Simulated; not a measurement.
# C on Co(0001): change of the work function

How does C on the fcc site change the work function of Co(0001) as the layer fills?

Calculated with an electronic-structure code; plane-wave DFT, PBE, built-in PAW.

## (1) Set-up

The cell holds 4 atoms: 4 Co. Its edges and angles: a = 2.510 Å, b = 2.510 Å, c = 24.107 Å, α = 90.0°, β = 90.0°, γ = 60.0°. Vacuum lies along c.

## (2) The clean slab

The bare slab comes first, as the zero from which every change is counted. The two lowest layers are held at bulk places and the upper ones relax. The dipole correction removes the false field that a one-sided slab makes across the periodic vacuum, so each face gets a flat vacuum level of its own.

Contents of input.yaml:

```yaml
crystal:
  lattice:
    - [2.51, 0.0, 0.0]
    - [1.255, 2.1737237635, 0.0]
    - [0.0, 0.0, 24.10683]
  atoms:
    - { symbol: Co, position: [0.6666666667, 0.6666666667, 0.3733381784], spin: 1.7 }
    - { symbol: Co, position: [0.0, 0.0, 0.4577793928], spin: 1.7 }
    - { symbol: Co, position: [0.6666666667, 0.6666666667, 0.5422206072], spin: 1.7 }
    - { symbol: Co, position: [0.0, 0.0, 0.6266618216], spin: 1.7 }
magnetization:
  spin_polarized: true
kpoints:
  mp_grid: { grid: [12, 12, 1] }
hamiltonian:
  xc: pbe
scf:
  occupations: { method: fermi_dirac, width: 0.1 }
  convergence: { dr2_threshold: 1.0e-08 }
efield:
  axis: 3
  dipole_correction: true
  ramp_position: 0.97
  ramp_width: 0.06
relax:
  f_tol: 0.02
  max_steps: 60
  constraints: [{ sites: [0, 1] }]
output:
  write_potential: true
  write_density: true
  volumetric_format: npy
```

On the command line:

```bash
$ dft run input.yaml --threads 4 --pin off --max-ram 16384MiB --backend cpu --events-out ev --progress --plain --runs-dir out
```

Numbers of over 12 decimals in the logs are rounded to 6 here.

Log:

```text
Engine: dft, aarch64-unknown-linux-gnu
Pseudopotentials: kind: paw
Pseudopotential: Co, paw, valence charge 17, recommended cutoff 420 eV (normal), Co.paw
Functional definition: PBE
  parameter kappa = 0.804
  parameter beta = 0.066725
  exchange = pbe_x(kappa = kappa, mu = beta*pi^2/3)
  correlation = pbe_c(beta = beta)
Crystal: 4 atoms, lattice volume = 131.528 Å³
Basis set: ecut = 420 eV, 2559 PW (Γ), exchange–correlation on 36×36×324 points (8 copies of the dense FFT grid, shifted against one another)
Bands: 45, of which v1, the nominal top of the filled ones, is band 34 counted from 1 (33 counted from 0)
Symmetry: 6 space group operations
k-points: 19 of 144 (time reversal used)
Non-local potential: Co, projectors of the file, l = 0: 3, l = 1: 2, l = 2: 3, l = 3: 1
PAW form: soft (Blöchl's): semilocal exchange-correlation on the pseudo side does not see the compensation charge
PAW one-centre angular grid: Co, 590 points (default); XC on 64 Gauss nodes
Initial density: superposition of atomic densities (neutral atoms: chi_scale 0, normalization atom)
Starting moments: Σ|m| = 6.8 μB on 4 of 4 sites
Initial wavefunctions: pseudopotential atomic-orbital guess
Functional: x = pbe(κ = 0.804, μ = 0.219515), c = pbe(β = 0.066725)
SCF iter   1: F=—  HF=-20501.283179 eV  |F-HF|=—  |Δ(HF+E_count)|=         —  Δρ=4.96e-2 (↑1.05e-2 ↓4.96e-2)  dr2=5.44e0  dr2_m=7.36e-1  M=6.870 μB ∫|m|=7.076 μB  β_m=1.00  ethr=3.10e-3  p=0.000 e·Å  D=5.04e-13 V/Å  ΔV_dip=-0.00 eV  dr2_dipole=6.91e-14  V_vac-E_F(+/−)=7.43/7.43 eV  ⟨swp⟩=11.6  Hψ=9064  notcnv=0  defer=12
Mixer restart at iter 1: flushing history
efield: sawtooth ramp at fractional position 0.9700 (set: `efield.ramp_position`, or a place that a band, a saddle search or an elastic batch's reference lends), width 0.0600; the density the first Hamiltonian is built on has a dipole p = 0.000 e·Å; the dipole correction subtracts the counter field D = 5.04e-13 V/Å, which shifts the + side's vacuum level by -0.00 eV against the − side's; the planar-averaged density in the ramp window peaks in size at 9.3e-6 e/Å³
preconditioner: auto → LDOS  [metal: Δε(μ)=0.017 eV  Ē_g=6.887 eV  σ=0.100 eV  W_gap=0.04  n_scr=18 (ndim 8)  ℏωp=19.4 eV  f_vac=0.597  D(μ)=4.76/eV (n_scr^D=18)]
spin=Collinear: LDOS preconditioning applied to the charge; magnetization (m = ρ↑ − ρ↓) channel mixes plain (no charge-response kernel on spin).
SCF iter   2: F=—  HF=-20500.677815 eV  |F-HF|=—  |Δ(HF+E_count)|=   6.05e-1  Δρ=1.21e-2 (↑1.21e-2 ↓7.84e-3)  dr2=4.83e-1  dr2_m=7.43e-2  M=6.898 μB ∫|m|=7.367 μB  β_m=0.34  ethr=3.10e-3  p=-0.000 e·Å  D=-2.46e-5 V/Å  ΔV_dip=0.00 eV  dr2_dipole=1.91e-7  V_vac-E_F(+/−)=6.53/6.53 eV  ⟨swp⟩=2.7  Hψ=3071  notcnv=0  defer=51
density mixer auto → msr1: a metal under ldos (density of states about μ 3.22 of a free-electron gas's, 18 screened modes)
SCF iter   3: F=—  HF=-20501.994777 eV  |F-HF|=—  |Δ(HF+E_count)|=    1.32e0  Δρ=4.76e-3 (↑4.76e-3 ↓4.65e-3)  dr2=9.37e-2  dr2_m=1.60e-2  M=6.919 μB ∫|m|=7.458 μB  β_m=0.48  ethr=7.10e-4  p=-0.000 e·Å  D=-4.93e-6 V/Å  ΔV_dip=0.00 eV  dr2_dipole=8.08e-8  V_vac-E_F(+/−)=5.92/5.92 eV  ⟨swp⟩=2.9  Hψ=2992  notcnv=0  defer=51
SCF iter   4: F=—  HF=-20502.978219 eV  |F-HF|=—  |Δ(HF+E_count)|=         —  Δρ=5.17e-3 (↑5.17e-3 ↓2.79e-3)  dr2=4.72e-2  dr2_m=7.71e-3  M=6.980 μB ∫|m|=7.615 μB  β_m=0.48  ethr=1.38e-4  p=0.000 e·Å  D=1.00e-6 V/Å  ΔV_dip=-0.00 eV  dr2_dipole=3.72e-8  V_vac-E_F(+/−)=5.27/5.27 eV  ⟨swp⟩=3.2  Hψ=3763  notcnv=0  defer=53
SCF iter   5: F=—  HF=-20503.130186 eV  |F-HF|=—  |Δ(HF+E_count)|=   1.52e-1  Δρ=2.48e-3 (↑1.51e-3 ↓2.48e-3)  dr2=1.24e-2  dr2_m=1.57e-3  M=6.908 μB ∫|m|=7.565 μB  β_m=0.64  ethr=6.94e-5  p=0.000 e·Å  D=1.27e-6 V/Å  ΔV_dip=-0.00 eV  dr2_dipole=5.37e-10  V_vac-E_F(+/−)=5.11/5.11 eV  ⟨swp⟩=2.2  Hψ=3111  notcnv=0  defer=53
SCF iter   6: F=—  HF=-20503.154936 eV  |F-HF|=—  |Δ(HF+E_count)|=   2.48e-2  Δρ=1.15e-3 (↑8.50e-4 ↓1.15e-3)  dr2=3.50e-3  dr2_m=1.52e-4  M=6.880 μB ∫|m|=7.545 μB  β_m=0.80  ethr=1.83e-5  p=0.000 e·Å  D=2.95e-6 V/Å  ΔV_dip=-0.00 eV  dr2_dipole=6.98e-9  V_vac-E_F(+/−)=5.04/5.04 eV  ⟨swp⟩=2.1  Hψ=2807  notcnv=0  defer=53
SCF iter   7: F=—  HF=-20503.158756 eV  |F-HF|=—  |Δ(HF+E_count)|=   3.82e-3  Δρ=5.96e-4 (↑5.02e-4 ↓5.96e-4)  dr2=1.26e-3  dr2_m=2.25e-5  M=6.862 μB ∫|m|=7.535 μB  β_m=0.70  ethr=5.15e-6  p=-0.000 e·Å  D=-6.61e-6 V/Å  ΔV_dip=0.00 eV  dr2_dipole=4.71e-8  V_vac-E_F(+/−)=5.00/5.00 eV  ⟨swp⟩=2.4  Hψ=3309  notcnv=0  defer=55
SCF iter   8: F=—  HF=-20503.158660 eV  |F-HF|=—  |Δ(HF+E_count)|=   9.67e-5  Δρ=1.88e-4 (↑1.88e-4 ↓1.66e-4)  dr2=7.45e-5  dr2_m=6.98e-6  M=6.861 μB ∫|m|=7.536 μB  β_m=0.70  ethr=1.85e-6  p=0.000 e·Å  D=1.90e-6 V/Å  ΔV_dip=-0.00 eV  dr2_dipole=1.38e-10  V_vac-E_F(+/−)=4.99/4.99 eV  ⟨swp⟩=2.4  Hψ=3092  notcnv=0  defer=56
SCF iter   9: F=—  HF=-20503.158672 eV  |F-HF|=—  |Δ(HF+E_count)|=   1.27e-5  Δρ=6.53e-5 (↑3.95e-5 ↓6.53e-5)  dr2=5.92e-6  dr2_m=2.71e-6  M=6.858 μB ∫|m|=7.537 μB  β_m=0.79  ethr=1.10e-7  p=-0.000 e·Å  D=-1.04e-6 V/Å  ΔV_dip=0.00 eV  dr2_dipole=6.55e-10  V_vac-E_F(+/−)=4.98/4.98 eV  ⟨swp⟩=2.6  Hψ=2918  notcnv=0  defer=56
SCF iter  10: F=—  HF=-20503.158675 eV  |F-HF|=—  |Δ(HF+E_count)|=   2.25e-6  Δρ=3.81e-5 (↑3.81e-5 ↓2.00e-5)  dr2=3.10e-6  dr2_m=1.73e-7  M=6.858 μB ∫|m|=7.537 μB  β_m=0.68  ethr=8.70e-9  p=0.000 e·Å  D=2.53e-6 V/Å  ΔV_dip=-0.00 eV  dr2_dipole=6.49e-9  V_vac-E_F(+/−)=4.98/4.98 eV  ⟨swp⟩=2.4  Hψ=2802  notcnv=0  defer=56
SCF iter  11: F=—  HF=-20503.158675 eV  |F-HF|=—  |Δ(HF+E_count)|=   4.99e-7  Δρ=1.15e-5 (↑6.30e-6 ↓1.15e-5)  dr2=2.56e-7  dr2_m=6.68e-8  M=6.857 μB ∫|m|=7.537 μB  β_m=0.59  ethr=4.56e-9  p=-0.000 e·Å  D=-2.92e-6 V/Å  ΔV_dip=0.00 eV  dr2_dipole=1.05e-8  V_vac-E_F(+/−)=4.98/4.98 eV  ⟨swp⟩=2.3  Hψ=2831  notcnv=0  defer=56
SCF iter  12: F=—  HF=-20503.158675 eV  |F-HF|=—  |Δ(HF+E_count)|=   9.93e-8  Δρ=6.32e-6 (↑3.05e-6 ↓6.32e-6)  dr2=3.02e-8  dr2_m=2.20e-8  M=6.857 μB ∫|m|=7.537 μB  β_m=0.79  ethr=3.77e-10  p=0.000 e·Å  D=3.20e-7 V/Å  ΔV_dip=-0.00 eV  dr2_dipole=3.26e-10  V_vac-E_F(+/−)=4.98/4.98 eV  ⟨swp⟩=2.3  Hψ=2600  notcnv=0  defer=56
SCF iter  13: F=—  HF=-20503.158675 eV  |F-HF|=—  |Δ(HF+E_count)|=   8.20e-8  Δρ=3.67e-6 (↑3.67e-6 ↓3.22e-6)  dr2=5.57e-8  dr2_m=3.60e-9  M=6.857 μB ∫|m|=7.538 μB  β_m=0.63  ethr=4.44e-11  p=-0.000 e·Å  D=-2.65e-6 V/Å  ΔV_dip=0.00 eV  dr2_dipole=1.06e-8  V_vac-E_F(+/−)=4.98/4.98 eV  ⟨swp⟩=3.1  Hψ=3575  notcnv=0  defer=56
[...]
preconditioner: auto → LDOS  [metal: Δε(μ)=0.011 eV  Ē_g=6.720 eV  σ=0.100 eV  W_gap=0.03  n_scr=12 (ndim 8)  ℏωp=19.4 eV  f_vac=0.612  D(μ)=3.74/eV (n_scr^D=16)]
spin=Collinear: LDOS preconditioning applied to the charge; magnetization (m = ρ↑ − ρ↓) channel mixes plain (no charge-response kernel on spin).
SCF iter   2: F=—  HF=-20503.182460 eV  |F-HF|=—  |Δ(HF+E_count)|=   6.54e-5  Δρ=1.31e-4 (↑1.31e-4 ↓1.26e-4)  dr2=3.27e-4  dr2_m=1.50e-6  M=6.834 μB ∫|m|=7.500 μB  β_m=0.31  ethr=1.53e-6  p=0.002 e·Å  D=2.56e-3 V/Å  ΔV_dip=-0.06 eV  dr2_dipole=1.26e-4  V_vac-E_F(+/−)=4.93/4.99 eV  ⟨swp⟩=2.1  Hψ=2531  notcnv=0  defer=64
density mixer auto → msr1: a metal under ldos (density of states about μ 2.82 of a free-electron gas's, 18 screened modes)
SCF iter   3: F=—  HF=-20503.182459 eV  |F-HF|=—  |Δ(HF+E_count)|=   8.64e-7  Δρ=1.32e-4 (↑1.32e-4 ↓6.95e-5)  dr2=8.49e-5  dr2_m=6.29e-6  M=6.834 μB ∫|m|=7.500 μB  β_m=0.44  ethr=4.81e-7  p=0.002 e·Å  D=2.44e-3 V/Å  ΔV_dip=-0.06 eV  dr2_dipole=2.77e-5  V_vac-E_F(+/−)=4.93/4.99 eV  ⟨swp⟩=1.6  Hψ=1860  notcnv=0  defer=64
SCF iter   4: F=—  HF=-20503.182475 eV  |F-HF|=—  |Δ(HF+E_count)|=   1.58e-5  Δρ=6.00e-5 (↑5.17e-5 ↓6.00e-5)  dr2=2.34e-5  dr2_m=2.73e-6  M=6.835 μB ∫|m|=7.501 μB  β_m=0.50  ethr=1.25e-7  p=0.002 e·Å  D=2.49e-3 V/Å  ΔV_dip=-0.06 eV  dr2_dipole=6.53e-6  V_vac-E_F(+/−)=4.93/4.99 eV  ⟨swp⟩=1.8  Hψ=2028  notcnv=0  defer=64
SCF iter   5: F=—  HF=-20503.182484 eV  |F-HF|=—  |Δ(HF+E_count)|=   8.94e-6  Δρ=5.34e-5 (↑5.34e-5 ↓3.33e-5)  dr2=7.93e-7  dr2_m=2.13e-6  M=6.836 μB ∫|m|=7.501 μB  β_m=0.64  ethr=3.44e-8  p=0.002 e·Å  D=2.54e-3 V/Å  ΔV_dip=-0.06 eV  dr2_dipole=1.53e-7  V_vac-E_F(+/−)=4.93/4.99 eV  ⟨swp⟩=2.0  Hψ=2380  notcnv=0  defer=64
SCF iter   6: F=—  HF=-20503.182487 eV  |F-HF|=—  |Δ(HF+E_count)|=   3.70e-6  Δρ=2.43e-5 (↑2.43e-5 ↓7.21e-6)  dr2=7.27e-7  dr2_m=1.91e-7  M=6.836 μB ∫|m|=7.502 μB  β_m=0.65  ethr=1.17e-9  p=0.002 e·Å  D=2.57e-3 V/Å  ΔV_dip=-0.06 eV  dr2_dipole=2.86e-8  V_vac-E_F(+/−)=4.93/4.99 eV  ⟨swp⟩=3.0  Hψ=3471  notcnv=0  defer=64
SCF iter   7: F=—  HF=-20503.182487 eV  |F-HF|=—  |Δ(HF+E_count)|=   1.19e-7  Δρ=9.49e-6 (↑8.56e-6 ↓9.49e-6)  dr2=4.08e-7  dr2_m=2.71e-8  M=6.836 μB ∫|m|=7.502 μB  β_m=0.57  ethr=1.07e-9  p=0.002 e·Å  D=2.57e-3 V/Å  ΔV_dip=-0.06 eV  dr2_dipole=7.01e-8  V_vac-E_F(+/−)=4.93/4.99 eV  ⟨swp⟩=2.0  Hψ=2982  notcnv=0  defer=64
SCF iter   8: F=—  HF=-20503.182487 eV  |F-HF|=—  |Δ(HF+E_count)|=   3.91e-8  Δρ=3.66e-6 (↑3.66e-6 ↓2.36e-6)  dr2=1.56e-8  dr2_m=9.75e-9  M=6.836 μB ∫|m|=7.502 μB  β_m=0.70  ethr=6.00e-10  p=0.002 e·Å  D=2.57e-3 V/Å  ΔV_dip=-0.06 eV  dr2_dipole=9.30e-10  V_vac-E_F(+/−)=4.93/4.99 eV  ⟨swp⟩=2.4  Hψ=2856  notcnv=0  defer=64
SCF iter   9: F=—  HF=-20503.182487 eV  |F-HF|=—  |Δ(HF+E_count)|=   4.03e-8  Δρ=1.38e-6 (↑1.31e-6 ↓1.38e-6)  dr2=4.04e-9  dr2_m=1.04e-9  M=6.836 μB ∫|m|=7.502 μB  β_m=0.65  ethr=2.30e-11  p=0.002 e·Å  D=2.57e-3 V/Å  ΔV_dip=-0.06 eV  dr2_dipole=1.27e-10  V_vac-E_F(+/−)=4.93/4.99 eV  ⟨swp⟩=2.8  Hψ=3042  notcnv=0  defer=64
SCF iter  10: F=—  HF=-20503.182487 eV  |F-HF|=—  |Δ(HF+E_count)|=   7.22e-9  Δρ=1.37e-6 (↑8.82e-7 ↓1.37e-6)  dr2=1.39e-8  dr2_m=3.69e-10  M=6.836 μB ∫|m|=7.502 μB  β_m=0.67  ethr=5.94e-12  p=0.002 e·Å  D=2.57e-3 V/Å  ΔV_dip=-0.06 eV  dr2_dipole=4.02e-9  V_vac-E_F(+/−)=4.93/4.99 eV  ⟨swp⟩=2.8  Hψ=3515  notcnv=0  defer=64
SCF iter  11: F=-20503.182487 eV  HF=-20503.182487 eV  |F-HF|=5.18e-9  |Δ(HF+E_count)|=   2.51e-9  Δρ=8.80e-7 (↑3.13e-7 ↓8.80e-7)  dr2=4.60e-9  dr2_m=2.09e-10  M=6.836 μB ∫|m|=7.502 μB  ethr=5.94e-12  p=0.002 e·Å  D=2.57e-3 V/Å  ΔV_dip=-0.06 eV  dr2_dipole=1.32e-9  V_vac-E_F(+/−)=4.93/4.99 eV  ⟨swp⟩=7.0  Hψ=9563  notcnv=0
SCF 4 converged in 11 iterations: F = -20503.182487 eV  dr2 = 4.60e-9
relax step   4: F+E_penalty+E_count = -20503.18248727 eV  Δ(F+E_penalty+E_count) = -2.578e-4 eV  max|allowed force component| = 6.602e-3 eV/Å  Δτ_max = 0.0084 Å  (11 SCF iters, accepted)
NSCF: frozen V_eff on 19 k-points
the band table was solved once a step of the walk had ended and its energy, with any forces and stress, was formed, with the checks that follow a solve (9233 applications of the Hamiltonian). They found nothing against the state; the energy, forces and stress were not computed again (output.eigenvalues in the input reference)
WARN: The output density's exchange-correlation potential varies sharply where the density is thin. Do not read a vacuum level from v_tot or v_xc, or from such a field of the output density. On a cell that repeats whose density bears no net charge and no dipole along the vacuum's axis use v_es (v_loc + v_h of the components); under efield.dipole_correction with no amplitude use v_es + v_field, which holds any externa [...]
SCF converged after 11 iterations
Magnetization: 6.8365 μB (37.4182 up, 30.5818 down)
Absolute magnetization: 7.5041 μB (∫|ρ↑−ρ↓|, with the PAW one-centre terms)
Spin contamination: 0.1418 ħ² per cell (⟨S²⟩ above its minimum at these occupations)
Per-site moments (μB) at R_I (Å): [(1.819632, 1.030734), (1.757752, 1.030734), (1.742027, 1.000660), (1.792708, 1.000660)]
Free energy (F): -20503.182487 eV
Harris-Foulkes:  -20503.182487 eV  (|F-HF|=5.18e-9)
Internal energy: -20503.052780 eV  (E = F + TS)
E sigma→0 (E₀):  -20503.117634 eV
Entropy (-TS):   -0.129707 eV (-32.427 meV/atom)
Fermi energy:    2.954768 eV
Dipole field:    D = 0.002626 V/Å  (p = 0.001909 e·Å, saw-weighted, corrected)
Work function:   Φ+ = 4.9253 eV   Φ− = 4.9886 eV
Levels:          The Fermi level and band energies are counted from a zero that moves with the ramp; work functions are not
--- Per-component energies (eV) ---
  E_band       = -2041.790011
  E_kinetic    = 1808.861082
  E_local      = -151342.607085  (includes V_loc(G=0)·N_el)
  E_nonlocal   = 1821.381808
  E_hartree    = 74222.730396
  E_xc         = -632.279232
  E_vxc        = -815.577330  (∫ρ·V_xc dr)
  E_paw        = -6063.646017  (= ΣΔE_a)
  E_vpaw       = -1959.317964  (= ΣTr[D̂ρ^β])
  E_aug_tail   = 0.000301  (compensation charges beyond the density's cutoff)
  E_efield     = 0.000003  (sawtooth field / dipole correction)
  E_vefield    = 0.003157  (∫n·V_field dr)
  E_ewald      = 59682.505964
  E_smearing   = -0.129707  (= −TS)
  E_closure    = -0.000000  (closes the sum)
  Σ components = -20503.182487   (vs F -20503.182487, Δ=0.00e0)
--- Forces (eV/Å), atoms counted from 1 ---
  atom   1  Co     0.00000000     0.00000000     0.50233302
  atom   2  Co    -0.00000000     0.00000000    -0.49982607
  atom   3  Co     0.00000000    -0.00000000     0.00407533
  atom   4  Co    -0.00000000    -0.00000000    -0.00660206
  max |Σ_I F_I| component: 1.98e-5 eV/Å
--- Band table (eV; the first three rows and the last of 38) ---
  k-point 0 ↑: bands = [... 30 lower, 0.6027, 1.1317, 1.1317, 1.5257, 1.5257, 1.8851, 1.8851, 2.0257, ... 7 higher]
  k-point 1 ↑: bands = [... 30 lower, 0.6932, 1.0395, 1.1017, 1.3850, 1.5039, 1.5354, 1.7908, 1.8846, ... 7 higher]
  k-point 2 ↑: bands = [... 30 lower, 0.8036, 0.9408, 1.0332, 1.1441, 1.4384, 1.4726, 1.8810, 2.0831, ... 7 higher]
  k-point 18 ↓: bands = [... 30 lower, 3.1142, 3.7214, 3.7507, 3.8049, 3.9140, 3.9574, 8.5075, 8.8942, ... 7 higher]
--- Relaxed structure (4 steps of the walk, 4 accepted, 0 SCFs on fresh bases) ---
  F+E_penalty+E_count = -20503.18248727 eV   max|allowed force component| = 6.602e-3 eV/Å
  atoms:
    - { symbol: Co, position: [0.666667, 0.666667, 0.373338] }
    - { symbol: Co, position: [0.0, 0.0, 0.4577793928] }
    - { symbol: Co, position: [0.666667, 0.666667, 0.542627] }
    - { symbol: Co, position: [-4.105840236310963e-18, 0, 0.623327] }
```

It took 34 s on 4 threads of Arm Neoverse V1, shared host; peak memory 0.54 GiB; 2.2 min of CPU time.

Relaxation path:

| step | energy less that of the first step (eV) | largest force component (eV/Å) |
| --- | --- | --- |
| 1 | 0.0000 | 0.4887 |
| 2 | -0.0156 | 0.3161 |
| 3 | -0.0236 | 0.0611 |
| 4 | -0.0238 | 0.0066 |

The run keeps the 6 symmetry operations that it works with, so distortions that break them were not tested.

The atoms that moved most (Å):

| atom | dx | dy | dz | length |
| --- | --- | --- | --- | --- |
| Co4 | 0.000 | 0.000 | -0.080 | 0.080 |
| Co3 | 0.000 | 0.000 | 0.010 | 0.010 |

The relaxed structure:

```xyz
4
Lattice="2.5100 0.0000 0.0000 1.2550 2.1737 0.0000 0.0000 0.0000 24.1068" Properties=species:S:1:pos:R:3
Co    2.5100    1.4491    9.0000
Co    0.0000    0.0000   11.0356
Co    2.5100    1.4491   13.0810
Co    0.0000    0.0000   15.0264
```

This step gave:

| Quantity | Value |
| --- | --- |
| energy at zero smearing | -20503.1176 eV |
| total moment | 6.836 μB |
| site moments | 1.820, 1.758, 1.742, 1.793 μB |
| work function, upper face | 4.925 eV |
| work function, lower face | 4.989 eV |
| dipole along the normal | 0.001909 e·Å |
| step between the vacuum levels | -0.06331 eV |

Running mean over 2.03561 Å of the planar mean; the ramp of the sawtooth is left out. The electron's electrostatic potential energy less the Fermi level by z:

z (Å), electron's electrostatic potential energy less the Fermi level (eV) and a bar from the least value:
```
        3        5.0 ##############################
        4        5.0 ##############################
        5        5.0 ##############################
        6        4.9 ##############################
        7        4.2 #############################
        8       -3.5 ###############
        9      -10.3 ##
       10      -10.5 ##
       11      -10.6 ##
       12      -10.5 ##
       13      -10.6 ##
       14      -11.5 
       15      -10.4 ##
       16       -3.8 ##############
       17        4.1 ############################
       18        4.9 ##############################
       19        4.9 ##############################
       20        4.9 ##############################
       21        4.9 ##############################
```

Site moment by atom:

| atom | site moment (μB) |
| --- | --- |
| Co1 | 1.82 |
| Co2 | 1.76 |
| Co3 | 1.74 |
| Co4 | 1.79 |

The relaxation took 4 steps and lowered the energy by 0.024 eV; the largest force on the free atoms ends at 0.0066 eV/Å.

The work function of the upper face is 4.93 eV.

(Continued in part 2 of 4.)

[Logs are printed without paths, hosts, clocks, repeated set-up lines and the standing remarks that a program may print on its own settings, such as how far it seeks lower states.]

[Hosts, paths, dates, database ids (printed as entryN), source tags and the programs' standing remarks are cut or masked in the printed files.]

[Maps of the electrostatic potential energy from the program leave out the sawtooth potential of an applied field or a dipole correction, so their vacuum need not be flat; planar profiles and work functions include it.]
